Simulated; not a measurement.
# ScAlCO: a short molecular-dynamics run, part 2 of 2

Aim: set ScAlCO (a slab, 16 atoms, not relaxed) in motion for 20 steps of 1 fs under a Nosé-Hoover thermostat at 600 K, and see how temperature, energy and positions respond.

DFT PBEsol, plane waves, PAW, scalar-relativistic, no spin polarisation. Earlier steps stand in the parts before.

## Step 5: Positions and forces

Positions (Å) and forces (eV/Å):

```xyz
16
Lattice="10.190 0.000 0.000 -0.389 3.321 0.000 0.000 0.000 16.191" Properties=species:S:1:pos:R:3:forces:R:3 pbc="T T T" time_fs=3.0 T=584 dE=0.0310
Sc    9.730    1.654    2.571    0.050    0.050   -1.345
Sc    9.770    0.199    5.423   -1.739   -0.232   -2.198
Sc    4.722    2.389    1.144    0.998    0.296    0.203
Sc    4.682    0.834    3.998   -0.955   -0.253    0.081
Al    2.029    0.311    1.773    0.166   -0.515   -0.571
Al    1.579    2.168    4.646    1.760   -0.640   -0.172
Al    7.811    1.099    0.456   -0.555    0.993    2.050
Al    7.310    2.991    3.284    0.558    0.487    0.454
O     6.023    0.814    0.283   -0.414    0.316    0.385
O     5.567    2.670    3.106   -1.019   -0.433   -0.061
O     3.923    0.584    2.055   -0.535    0.383    0.193
O     3.443    2.446    4.923   -0.169   -0.296   -1.400
C     8.285    3.041    1.499   -0.441   -0.878   -0.916
C     8.146    1.496    4.258    1.607   -0.788    0.995
C     1.182    1.811    0.772    0.568    0.862    1.657
C     1.079    0.295    3.671    0.121    0.648    0.644
16
Lattice="10.190 0.000 0.000 -0.389 3.321 0.000 0.000 0.000 16.191" Properties=species:S:1:pos:R:3:forces:R:3 pbc="T T T" time_fs=7.0 T=596 dE=0.0072
Sc    9.732    1.664    2.583   -0.115    0.109   -1.534
Sc    9.772    0.192    5.394   -1.811   -0.134   -1.992
Sc    4.722    2.391    1.138    1.025    0.346    0.365
Sc    4.691    0.838    4.005   -1.054   -0.238    0.064
Al    2.016    0.291    1.747    0.072   -0.026   -0.616
Al    1.590    2.182    4.660    1.384   -0.324   -0.510
Al    7.818    1.070    0.458   -0.466    1.411    1.848
Al    7.302    2.977    3.287    0.853    0.322    0.654
O     6.059    0.811    0.271   -1.045    0.235    0.416
O     5.568    2.671    3.134   -1.278   -0.500   -0.218
O     3.912    0.606    2.062   -0.278    0.248    0.023
O     3.436    2.425    4.926   -0.050   -0.156   -1.382
C     8.261    3.073    1.528   -0.050   -1.298   -0.818
C     8.152    1.453    4.269    1.451   -0.377    0.896
C     1.151    1.849    0.811    0.759    0.449    1.677
C     1.056    0.348    3.633    0.603   -0.065    1.126
16
Lattice="10.190 0.000 0.000 -0.389 3.321 0.000 0.000 0.000 16.191" Properties=species:S:1:pos:R:3:forces:R:3 pbc="T T T" time_fs=10.0 T=633 dE=-0.0641
Sc    9.733    1.672    2.589   -0.193    0.157   -1.656
Sc    9.770    0.187    5.368   -1.801   -0.108   -1.782
Sc    4.725    2.394    1.134    0.997    0.363    0.482
Sc    4.695    0.840    4.010   -1.142   -0.219   -0.011
Al    2.007    0.275    1.726    0.043    0.545   -0.532
Al    1.603    2.191    4.668    1.073   -0.196   -0.721
Al    7.821    1.054    0.467   -0.436    1.694    1.647
Al    7.299    2.968    3.291    0.923    0.131    0.769
O     6.080    0.810    0.264   -1.441    0.192    0.418
O     5.561    2.668    3.154   -1.189   -0.503   -0.279
O     3.902    0.624    2.068   -0.093    0.148   -0.094
O     3.431    2.408    4.920    0.082   -0.062   -1.282
C     8.242    3.085    1.543    0.200   -1.580   -0.666
C     8.170    1.417    4.285    1.213   -0.001    0.749
C     1.135    1.881    0.855    0.860   -0.081    1.591
C     1.044    0.387    3.613    0.900   -0.478    1.366
16
Lattice="10.190 0.000 0.000 -0.389 3.321 0.000 0.000 0.000 16.191" Properties=species:S:1:pos:R:3:forces:R:3 pbc="T T T" time_fs=13.0 T=690 dE=-0.1740
Sc    9.734    1.680    2.591   -0.225    0.169   -1.724
Sc    9.764    0.181    5.338   -1.691   -0.153   -1.500
Sc    4.730    2.397    1.131    0.937    0.362    0.599
Sc    4.698    0.842    4.015   -1.239   -0.203   -0.132
Al    1.997    0.261    1.703    0.117    1.379   -0.257
Al    1.620    2.199    4.674    0.722   -0.140   -0.908
Al    7.822    1.043    0.480   -0.455    1.922    1.474
Al    7.299    2.959    3.298    0.842   -0.055    0.832
O     6.093    0.811    0.260   -1.693    0.172    0.411
O     5.548    2.663    3.172   -0.868   -0.464   -0.311
O     3.891    0.643    2.073    0.073    0.049   -0.198
O     3.426    2.390    4.907    0.257    0.028   -1.110
C     8.225    3.087    1.554    0.366   -1.799   -0.527
C     8.196    1.381    4.305    0.872    0.388    0.543
C     1.125    1.913    0.910    0.869   -0.873    1.302
C     1.039    0.423    3.603    1.117   -0.781    1.506
16
Lattice="10.190 0.000 0.000 -0.389 3.321 0.000 0.000 0.000 16.191" Properties=species:S:1:pos:R:3:forces:R:3 pbc="T T T" time_fs=17.0 T=781 dE=-0.3511
Sc    9.735    1.691    2.590   -0.172    0.090   -1.654
Sc    9.751    0.173    5.294   -1.302   -0.372   -0.951
Sc    4.738    2.402    1.128    0.819    0.330    0.756
Sc    4.697    0.844    4.022   -1.371   -0.197   -0.347
Al    1.986    0.250    1.671    0.451    2.743    0.400
Al    1.645    2.210    4.677    0.184   -0.123   -1.128
Al    7.822    1.039    0.506   -0.560    2.053    1.365
Al    7.303    2.947    3.312    0.563   -0.230    0.826
O     6.096    0.813    0.258   -1.727    0.186    0.408
O     5.523    2.652    3.194   -0.212   -0.356   -0.335
O     3.878    0.668    2.078    0.261   -0.081   -0.318
O     3.421    2.367    4.880    0.543    0.146   -0.790
C     8.206    3.068    1.561    0.392   -1.899   -0.472
C     8.240    1.339    4.339    0.226    0.915    0.144
C     1.120    1.944    0.998    0.676   -2.164    0.533
C     1.044    0.463    3.607    1.228   -1.042    1.562
16
Lattice="10.190 0.000 0.000 -0.389 3.321 0.000 0.000 0.000 16.191" Properties=species:S:1:pos:R:3:forces:R:3 pbc="T T T" time_fs=20.0 T=864 dE=-0.5151
Sc    9.735    1.700    2.585   -0.038   -0.037   -1.446
Sc    9.739    0.166    5.259   -0.787   -0.675   -0.386
Sc    4.747    2.407    1.128    0.715    0.286    0.866
Sc    4.693    0.845    4.026   -1.454   -0.214   -0.530
Al    1.979    0.251    1.649    0.774    3.408    0.880
Al    1.666    2.217    4.676   -0.240   -0.128   -1.257
Al    7.820    1.043    0.531   -0.681    1.963    1.376
Al    7.308    2.938    3.325    0.300   -0.291    0.756
O     6.087    0.815    0.259   -1.524    0.228    0.421
O     5.503    2.642    3.208    0.333   -0.241   -0.351
O     3.870    0.686    2.080    0.371   -0.177   -0.388
O     3.421    2.351    4.854    0.761    0.235   -0.503
C     8.195    3.038    1.563    0.245   -1.766   -0.556
C     8.275    1.314    4.366   -0.407    1.323   -0.269
C     1.123    1.949    1.068    0.478   -2.775   -0.110
C     1.058    0.483    3.623    1.153   -1.138    1.498
```

## Step 6: Results

The summary covers parts 1 to 2.

| quantity | value |
| --- | --- |
| length | 20 steps of 1 fs |
| temperature, first and last step | 600 and 864 K |
| temperature, second half | mean 739 K, from 633 to 864 K |
| potential energy, second half | -17 meV/atom from the start |
| largest change of the conserved energy | 0.03 meV/atom |
| mean square displacement, second half | C 0.043, O 0.010, Al 0.009, Sc 0.006 Å² |

**Reading.** Against a set 600 K the second half averages 739 K, going from 633 to 864 K over that half; the potential energy of that half lies 17 meV/atom under the start, so the atoms have moved to lower-lying arrangements, and the energy set free heats the cell. The conserved energy strays from its start by at most 0.03 meV/atom, under 0.1 % of the mean kinetic energy, so a step of 1 fs is short enough over this time. No atom gets farther than 0.36 Å from its start, with the drift of the whole removed, against a typical distance of 1.9 Å between sites at the start. Settings off the usual here: hamiltonian.xc. Averages from a run of 20 fs with 16 atoms are rough.

The run behind this (16 atoms in its input) needed 4.5 min of wall time on 2 threads (processor not recorded). Launch command: `dft run input.yaml --threads 2 --pin off --max-ram 2560MiB --backend cpu --events-out ev --progress --plain --runs-dir out`. The program was a development build.
